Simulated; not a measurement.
Computed with DFT PBE, scalar-relativistic, plane waves, PAW. All cells share a 420 eV cutoff and Γ-centred k meshes spaced at most about 0.3 Å⁻¹ (about 0.25 or finer for metals, 2π included). No spin polarisation.

All energies are static (0 K, no zero-point motion).

Two forms of Ge2Te3O were relaxed alike.

A. Space group P-3m1 (No. 164), trigonal, a = 3.843 Å, c = 10.729 Å. Ge is surrounded by 3 O at 2.49 Å, 3 Te at 2.91 Å and 3 Ge at 3.17 Å; Te on a site of symmetry -3m has 6 Te at 3.23 Å and 6 Te at 3.84 Å; around Te on a site of symmetry 3m lie 3 Ge at 2.91 Å and 3 Te at 3.23 Å; O is surrounded by 6 Ge at 2.49 Å.

B. Space group P-4m2 (No. 115), tetragonal, a = 3.592 Å, c = 11.349 Å. Ge is surrounded by 4 Te at 2.89 Å, 2 O at 3.15 Å, 2 Te at 3.15 Å and 4 Ge at 3.59 Å; around Te on a site of symmetry -4m2 lie 4 O at 2.54 Å and 4 Ge at 3.15 Å; around Te on a site of symmetry 2mm lie 4 Ge at 2.89 Å; O has 4 Te at 2.54 Å and 4 Ge at 3.15 Å.

Question: Which form is favoured at zero pressure, and by what margin per atom?

Answer: A is lower, by 66 meV/atom. A has space group P-3m1 (No. 164), 22.9 Å³/atom and no gap on its mesh; B has space group P-4m2 (No. 115), 24.4 Å³/atom and no gap. Counting Ge or Te atoms around O (for each partner element, those within 1.25 times its shortest distance or 1.15 times the sum of covalent radii, where it is the nearest in units of that sum or under 1.3; the shortest distance is added where it is long for a bond), A has O 6 from 2.5 Å and B has O 4 from 2.5 Å. Even the lower one lies +0.04 eV/atom against the reference forms of the elements (uncorrected), a margin that errors in the energy of the gaseous reference can exceed. Both come from invented guesses. The lowest form computed isn't among them: it has space group P6/mmm (No. 191), 36.8 Å³/atom and lies 119 meV/atom below the best shown.

Weakly bound directions are ill-defined at this level, which has no dispersion term (P-4m2), and this can change margins and order among such cells. These runs have no spin–orbit coupling, which can matter for Te. The zero gap of P-3m1, P-4m2 may come from the functional, which often closes small gaps. Cells relaxed within their symmetry can be saddle points. Some candidate types were left out of the draw beforehand, so a known form may be missing.
